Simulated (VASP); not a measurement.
# In3GaN4 (Cm) in VASP: a series of runs, part 2 of 3

VASP 6.6.1. The steps go on from the part before.

## (3) Band structure, PBEsol

This run uses another cell than the first one, of 14.51 Å³/atom, 1.007 times its volume.

Contents of POSCAR:

```
In3GaN4
1.0
   -1.7263485400      2.9901233800      0.0000000000
   -5.1790456100     -2.9901233800      0.0000000000
    3.4526970700      0.0000000000      5.6218337900
In Ga N
3 1 4
Direct
    0.2495418500      0.9162085200      0.4990837100
    0.7495418500      0.4162085200      0.4990837100
    0.4995418600      0.8328751900      0.9990837100
    0.9995418600      0.3328751900      0.9990837100
    0.9379581400      0.6046248100      0.8759162900
    0.4379581400      0.1046248100      0.8759162900
    0.1879581500      0.5212914800      0.3759162900
    0.6879581500      0.0212914800      0.3759162900
```

Contents of INCAR.step1:

```
SYSTEM = In3GaN4
  PREC = Accurate
  ENCUT = 520
  EDIFF = 1E-7
  ISMEAR = 0
  SIGMA = 0.02
  LREAL = .False.
  LASPH = .True.
  NELM = 100
  ALGO = Fast
  ISIF = 2
  LWAVE = .False.
  LCHARG = .True.
  GGA = PS
  NBANDS = 46
  KPAR = 2
```

Contents of KPOINTS.step1:

```
Automatic mesh
0
Gamma
  10 6 10
  0 0 0
```

Contents of INCAR.step2:

```
SYSTEM = In3GaN4
  PREC = Accurate
  ENCUT = 520
  EDIFF = 1E-7
  ISMEAR = 0
  SIGMA = 0.05
  LREAL = .False.
  LASPH = .True.
  NELM = 100
  ALGO = Fast
  ISIF = 2
  LWAVE = .False.
  LCHARG = .False.
  GGA = PS
  NBANDS = 46
  ICHARG = 11
  KPAR = 2
```

Contents of KPOINTS.step2:

```
path GXLTWRX1ZGYSW,L1Y,Y1Z
10
line-mode
reciprocal
 0.0000000000  0.0000000000  0.0000000000  G
 0.5471488353  0.0000000000 -0.2735744176  X

 0.5471488353  0.0000000000 -0.2735744176  X
 0.5471488353 -0.3585534962 -0.0942976695  L

 0.5471488353 -0.3585534962 -0.0942976695  L
 0.5000000000 -0.5000000000  0.0000000000  T

 0.5000000000 -0.5000000000  0.0000000000  T
 0.5000000000 -0.5000000000 -0.2500000000  W

 0.5000000000 -0.5000000000 -0.2500000000  W
 0.5000000000  0.0000000000 -0.5000000000  R

 0.5000000000  0.0000000000 -0.5000000000  R
 0.4528511647  0.0000000000 -0.7264255824  X1

 0.4528511647  0.0000000000 -0.7264255824  X1
 0.0000000000  0.0000000000 -0.5000000000  Z

 0.0000000000  0.0000000000 -0.5000000000  Z
 0.0000000000  0.0000000000  0.0000000000  G

 0.0000000000  0.0000000000  0.0000000000  G
 0.0000000000 -0.6414465038  0.3207232519  Y

 0.0000000000 -0.6414465038  0.3207232519  Y
 0.0000000000 -0.5000000000  0.0000000000  S

 0.0000000000 -0.5000000000  0.0000000000  S
 0.5000000000 -0.5000000000 -0.2500000000  W

 0.4528511647 -0.6414465038  0.0942976695  L1
 0.0000000000 -0.6414465038  0.3207232519  Y

 0.0000000000 -0.3585534962 -0.3207232519  Y1
 0.0000000000  0.0000000000 -0.5000000000  Z
```

Potentials or basis: VASP PAW PBE potentials, release 64 (In_d, Ga_d, N).

Run with:

```sh
$ cat potpaw_PBE.64/In_d/POTCAR potpaw_PBE.64/Ga_d/POTCAR potpaw_PBE.64/N/POTCAR > POTCAR
$ cp INCAR.step1 INCAR
$ cp KPOINTS.step1 KPOINTS
$ mpirun -np 2 vasp_std > vasp.out
$ cp INCAR.step2 INCAR
$ cp KPOINTS.step2 KPOINTS
$ mpirun -np 2 vasp_std > vasp.out
```

OUTCAR:

```text
SYSTEM = In3GaN4
   PREC = Accurate
   ENCUT = 520
   EDIFF = 1E-7
   ISMEAR = 0
   LREAL = .False.
   LASPH = .True.
   NELM = 100
   ISIF = 2
   GGA = PS
   ICHARG = 11

 ion  position               nearest neighbor table
   1  0.250  0.916  0.499-   7 2.11   8 2.11   8 2.11   6 2.12   3 3.45   4 3.45   3 3.45   4 3.45
                             3 3.45   4 3.45   2 3.45   2 3.45   2 3.45   2 3.45
   2  0.750  0.416  0.499-   8 2.11   7 2.11   7 2.11   5 2.12   4 3.45   3 3.45   4 3.45   3 3.45
                             4 3.45   3 3.45   1 3.45   1 3.45   1 3.45   1 3.45
   3  0.500  0.833  0.999-   6 2.11   5 2.11   5 2.11   8 2.12   1 3.45   2 3.45   1 3.45   2 3.45
                             1 3.45   2 3.45   4 3.45   4 3.45   4 3.45   4 3.45
   4  1.000  0.333  0.999-   5 2.11   6 2.11   6 2.11   7 2.12   2 3.45   2 3.45   1 3.45   1 3.45
                             2 3.45   1 3.45   3 3.45   3 3.45   3 3.45   3 3.45
   5  0.938  0.605  0.876-   4 2.11   3 2.11   3 2.11   2 2.12
   6  0.438  0.105  0.876-   3 2.11   4 2.11   4 2.11   1 2.12
   7  0.188  0.521  0.376-   1 2.11   2 2.11   2 2.11   4 2.12
   8  0.688  0.021  0.376-   2 2.11   1 2.11   1 2.11   3 2.12

  LATTYP: Found a body centered orthorhombic cell.
 ALAT       =     3.4526970775
 B/A-ratio  =     1.7320508059
 C/A-ratio  =     3.2564882837

  Lattice vectors:

 A1 = (  -3.4526970700,   0.0000000000,  -5.6218337900)
 A2 = (   3.4526970800,   0.0000000000,  -5.6218337900)
 A3 = (  -1.7263485400,  -2.9901233800,   5.6218337900)

Analysis of symmetry for initial positions (statically):
=====================================================================
 Subroutine PRICEL returns:
 Original cell was already a primitive cell.

 Routine SETGRP: Setting up the symmetry group for a
 body centered orthorhombic supercell.

 Subroutine GETGRP returns: Found  2 space group operations
 (whereof  2 operations were pure point group operations)
 out of a pool of  8 trial point group operations.

The static configuration has the point symmetry C_1h.

Analysis of symmetry for dynamics (positions and initial velocities):
=====================================================================
 Subroutine PRICEL returns:
 Original cell was already a primitive cell.

 Routine SETGRP: Setting up the symmetry group for a
 body centered orthorhombic supercell.

 Subroutine GETGRP returns: Found  2 space group operations
 (whereof  2 operations were pure point group operations)
 out of a pool of  8 trial point group operations.

The dynamic configuration has the point symmetry C_1h.

 Subroutine INISYM returns: Found  2 space group operations
 (whereof  2 operations are pure point group operations),
 and found     1 'primitive' translations

----------------------------------------------------------------------------------------

                                     Primitive cell

  volume of cell :     116.0795

  direct lattice vectors                    reciprocal lattice vectors
    -1.726348540  2.990123380  0.000000000    -0.144814326  0.250825770  0.088938951
    -5.179045610 -2.990123380  0.000000000    -0.144814326 -0.083608590  0.088938951
     3.452697070  0.000000000  5.621833790     0.000000000  0.000000000  0.177877902

[... 71 lines left out ...]
  0.536671 -0.389986 -0.073343      0.007692
  0.531433 -0.405702 -0.062865      0.007692
 [... further k-points ...]
   k-points           NKPTS =    130   k-points in BZ     NKDIM =    130   number of bands    NBANDS=     46
   number of dos      NEDOS =    301   number of ions     NIONS =      8
   total plane-waves  NPLWV =  67200
   dimension x,y,z NGX =    28 NGY =   48 NGZ =   50
   dimension x,y,z NGXF=    56 NGYF=   96 NGZF=  100
   ions per type =               3   1   4
   NGX,Y,Z   is equivalent  to a cutoff of  13.48, 13.34, 12.60 a.u.
   NGXF,Y,Z  is equivalent  to a cutoff of  26.96, 26.69, 25.20 a.u.
 SYSTEM =  In3GaN4
   PREC   = accura    normal or accurate (medium, high low for compatibility)
   ISTART =      0    job   : 0-new  1-cont  2-samecut
   ICHARG =     11    charge: 1-file 2-atom 10-const
   ISPIN  =      1    spin polarized calculation?
   LNONCOLLINEAR =      F non collinear calculations
   LSORBIT =      F    spin-orbit coupling
   LASPH  =      T    aspherical Exc in radial PAW
   ENCUT  =  520.0 eV  38.22 Ry    6.18 a.u.   6.42 11.12 12.27*2*pi/ulx,y,z
   NELM   =    100;   NELMIN=  2; NELMDL=  0     # of ELM steps
   EDIFF  = 0.1E-06   stopping-criterion for ELM
   LREAL  =      F    real-space projection
   EDIFFG = 0.1E-05   stopping-criterion for IOM
   NSW    =      0    number of steps for IOM
   IBRION =     -1    ionic relax: 0-MD 1-quasi-New 2-CG
   NFREE  =      0    steps in history (QN), initial steepest desc. (CG)
   ISIF   =      2    stress and relaxation
   ISYM   =      2    0-nonsym 1-usesym 2-fastsym
   POTIM  = 0.5000    time-step for ionic-motion
   TEBEG  =    0.0;   TEEND  =   0.0 temperature during run
   PSTRESS=    0.0 pullay stress
   NELECT =      72.0000    total number of electrons
   NUPDOWN=      -1.0000    fix difference up-down
   EMIN   =  10.00;   EMAX   =-10.00  energy-range for DOS
   EFERMI =   0.00;   METHOD = LEGACY
   ISMEAR =     0;   SIGMA  =   0.05  broadening in eV -4-tet -1-fermi 0-gaus
   EFERMI_NEDOS =   21; number of points for ismear=-14 and -15
   IALGO  =     68    algorithm
   IMIX   =      4    mixing-type and parameters
     AMIX     =   0.40;   BMIX     =  1.00
     AMIX_MAG =   1.60;   BMIX_MAG =  1.00
  volume/ion in A,a.u.               =      14.51        97.92
  Fermi-wavevector in a.u.,A,eV,Ry     =   1.396156  2.638351 26.521160  1.949250
  Thomas-Fermi vector in A             =   2.519537
   LORBIT       =      0    0 simple, 1 ext, 2 COOP (PROOUT), +10 PAW based schemes
   GGA     = PS    functional components
   LHFCALC =     F    Hartree Fock is set to
   AEXX    =    0.0000 exact exchange contribution
   IVDW    =     0    specifies the selected vdW correction
   LEPSILON=     F    determine dielectric tensor
   LRPA    =     F    only Hartree local field effects (RPA)
 non-spin polarized calculation
 RMM-DIIS sequential band-by-band and
 Gauss-broadening in eV      SIGMA  =   0.05
  energy-cutoff  :      520.00
  volume of cell :      116.08
 maximum number of plane-waves:      3161
 NGX is ok and might be reduce to    28

 number of electron      72.0000011 magnetization

 Free energy of the ion-electron system (eV)
  ---------------------------------------------------
  ext. energy  EPLUGINS =         0.00000000
  ---------------------------------------------------
  free energy    TOTEN  =       -46.89680348 eV

  energy without entropy =      -46.89456634  energy(sigma->0) =      -46.89568491

 E-fermi :   6.2060     XC(G=0): -11.1260

 val. band max:        6.1876242586   @ k =   0.0000   0.0000   0.0000
 cond. band min:       6.4752679655   @ k =   0.0000   0.0000  -0.0556
 fundamental gap:      0.2876437069
 Fermi energy:         6.2059894698

 k-point     1 :       0.0000    0.0000    0.0000
  band No.  band energies     occupation
      1      -8.7958      2.00000
      2      -8.7389      2.00000
      3      -8.6964      2.00000
      4      -8.6216      2.00000
      5      -7.5919      2.00000
      6      -7.5614      2.00000
[... 1165 lines left out ...]
     45      14.2275      0.00000
     46      14.6171      0.00000

 [... further k-points ...]

------------------------ aborting loop because EDIFF is reached ----------------------------------------

  FORCE on cell =-STRESS in cart. coord.  units (eV):
  Direction    XX          YY          ZZ          XY          YZ          ZX
  --------------------------------------------------------------------------------------
  -------------------------------------------------------------------------------------
  Total        0.2266663      1.1309495     -0.6865632     -0.7831322     -0.0269181     -0.0466235
  in kB        3.1285414     15.6098312     -9.4762280    -10.8091141     -0.3715352     -0.6435164
  external PRESSURE =       3.0873815 kB  Pullay stress =       0.0000000 kB

 VOLUME and BASIS-vectors are now :
 -----------------------------------------------------------------------------
  energy-cutoff  :      520.00
  volume of cell :      116.08
      direct lattice vectors                 reciprocal lattice vectors
    -1.726348540  2.990123380  0.000000000    -0.144814326  0.250825770  0.088938951
    -5.179045610 -2.990123380  0.000000000    -0.144814326 -0.083608590  0.088938951
     3.452697070  0.000000000  5.621833790     0.000000000  0.000000000  0.177877902

 POSITION                                       TOTAL-FORCE (eV/Angst)
 -----------------------------------------------------------------------------------
     -3.45270     -1.99342      2.80577        -0.122053     -0.070468     -0.104399
     -1.72635      0.99671      2.80577         0.160159      0.092468     -0.199721
     -1.72635     -0.99671      5.61668         0.154671      0.089299      0.248216
     -0.00000      1.99342      5.61668        -0.133776     -0.077236      0.114548
     -1.72635      0.99671      4.92426         1.594374      0.920512      0.594168
      1.72635      0.99671      4.92426        -1.526427     -0.881283      1.228666
     -1.72635     -0.99671      2.11334        -0.061079     -0.035264     -1.854572
     -0.00000      1.99342      2.11334        -0.065868     -0.038029     -0.026905
 -----------------------------------------------------------------------------------
    total drift:                               -0.012071     -0.006926     -0.071422

  FREE ENERGIE OF THE ION-ELECTRON SYSTEM (eV)
  ---------------------------------------------------
  free  energy   TOTEN  =       -46.8968034824 eV

  energy  without entropy=      -46.8945663438  energy(sigma->0) =      -46.89568491
```

It took 15 min on 2 MPI ranks of Intel Xeon 6975P-C (Granite Rapids), shared host; peak memory 0.8 GiB.

Results:

```
Band gap along the path : none (metal or under the smearing width)
```

Levels at the corners of the path, in eV from the Fermi level:
| point | band 32 | band 33 | band 34 | band 35 | band 36 | band 37 | band 38 | band 39 | band 40 | band 41 |
| --- | --- | --- | --- | --- | --- | --- | --- | --- | --- | --- |
| Γ | -0.97 | -0.96 | -0.12 | -0.02 | -0.01 | 0.00 | 2.75 | 3.44 | 3.53 | 6.45 |
| X | -2.52 | -2.03 | -1.98 | -1.61 | -1.55 | 4.24 | 4.50 | 4.98 | 5.11 | 6.00 |
| X | -2.52 | -2.03 | -1.98 | -1.61 | -1.55 | 4.24 | 4.50 | 4.98 | 5.11 | 5.99 |
| L | -1.95 | -1.85 | -1.65 | -1.58 | -1.21 | 3.36 | 3.59 | 4.28 | 4.98 | 5.16 |
| L | -1.95 | -1.85 | -1.65 | -1.58 | -1.21 | 3.36 | 3.59 | 4.28 | 4.98 | 5.16 |
| T | -1.85 | -1.74 | -1.67 | -1.67 | -0.94 | 3.19 | 3.45 | 3.99 | 4.57 | 5.21 |
| T | -1.85 | -1.74 | -1.67 | -1.67 | -0.94 | 3.19 | 3.45 | 3.99 | 4.57 | 5.21 |
| W | -2.23 | -1.57 | -1.45 | -1.25 | -1.13 | 3.00 | 3.41 | 4.16 | 4.40 | 5.88 |
| W | -2.23 | -1.57 | -1.45 | -1.25 | -1.13 | 3.00 | 3.41 | 4.16 | 4.40 | 5.88 |
| R | -2.69 | -2.19 | -2.10 | -1.42 | -1.25 | 4.20 | 4.65 | 5.01 | 5.24 | 6.00 |
| R | -2.69 | -2.19 | -2.10 | -1.42 | -1.25 | 4.20 | 4.65 | 5.01 | 5.24 | 6.01 |
| X1 | -2.52 | -2.03 | -1.98 | -1.61 | -1.55 | 4.24 | 4.50 | 4.98 | 5.11 | 6.00 |
| X1 | -2.52 | -2.03 | -1.98 | -1.61 | -1.55 | 4.24 | 4.50 | 4.98 | 5.11 | 6.00 |
| Z | -1.02 | -0.66 | -0.58 | -0.35 | -0.35 | 2.30 | 2.69 | 3.87 | 4.59 | 5.21 |
| Z | -1.02 | -0.66 | -0.58 | -0.35 | -0.35 | 2.30 | 2.69 | 3.87 | 4.59 | 5.21 |
| Γ | -0.97 | -0.96 | -0.12 | -0.02 | -0.01 | 0.00 | 2.75 | 3.44 | 3.53 | 6.45 |
| Γ | -0.97 | -0.96 | -0.12 | -0.02 | -0.01 | 0.00 | 2.75 | 3.44 | 3.53 | 6.45 |
| Y | -1.42 | -1.08 | -1.04 | -0.76 | -0.62 | 2.98 | 3.38 | 3.51 | 4.86 | 5.63 |
| Y | -1.42 | -1.08 | -1.04 | -0.76 | -0.62 | 2.98 | 3.38 | 3.51 | 4.86 | 5.63 |
| S | -1.53 | -0.95 | -0.79 | -0.71 | -0.56 | 2.73 | 2.80 | 4.23 | 4.79 | 6.07 |
| S | -1.53 | -0.95 | -0.79 | -0.71 | -0.56 | 2.73 | 2.80 | 4.23 | 4.79 | 6.07 |
| W | -2.23 | -1.57 | -1.45 | -1.25 | -1.13 | 3.00 | 3.41 | 4.16 | 4.40 | 5.88 |
| L1 | -1.95 | -1.85 | -1.65 | -1.58 | -1.21 | 3.36 | 3.59 | 4.28 | 4.98 | 5.16 |
| Y | -1.42 | -1.08 | -1.04 | -0.76 | -0.62 | 2.98 | 3.38 | 3.51 | 4.86 | 5.63 |
| Y1 | -1.42 | -1.08 | -1.04 | -0.76 | -0.62 | 2.98 | 3.38 | 3.51 | 4.86 | 5.63 |
| Z | -1.02 | -0.66 | -0.58 | -0.35 | -0.35 | 2.30 | 2.69 | 3.87 | 4.59 | 5.21 |

Caveat: the log is that of the step along the path at fixed density, whose energy, stress, charges and moments have no meaning; the PAW data sets were made with another functional, which shifts forces and pressure a little; spin-orbit coupling is left out, which moves the levels of the heavy elements.

[end of part 2 of 3]
